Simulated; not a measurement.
## K, dhcp: geometry optimisation

The calculation used an electronic-structure code, DFT, PBEsol, plane waves (420 eV) with PAW, scalar-relativistic. (PAW data from PBE, frozen cores regenerated.)

k-point mesh 8×8×2, Fermi-Dirac smearing 0.1 eV, no spin polarisation. Cell and atoms relax.

Starting structure:

```
CELL_PARAMETERS angstrom
4.65494 0.00000 0.00000
-2.32747 4.03130 0.00000
0.00000 0.00000 15.20303
ATOMIC_POSITIONS crystal
K 0.00000 0.00000 0.00000
K 0.00000 0.00000 0.50000
K 0.33333 0.66667 0.25000
K 0.66667 0.33333 0.75000
```

Task: What cell does the relaxation end in?

Result: P6_3/mmc with a = 4.655 Å, c = 15.203 Å (c/a = 3.266); 71.32 Å³ per atom against 71.32 at the start (0.0 %).

Task: How much energy does the relaxation gain?

Result: 0.0 meV per atom.

Run time: the PBEsol relaxation behind this (4 atoms in its input) needed 6 s of wall time on 2 threads (processor not recorded). The program was a development build.
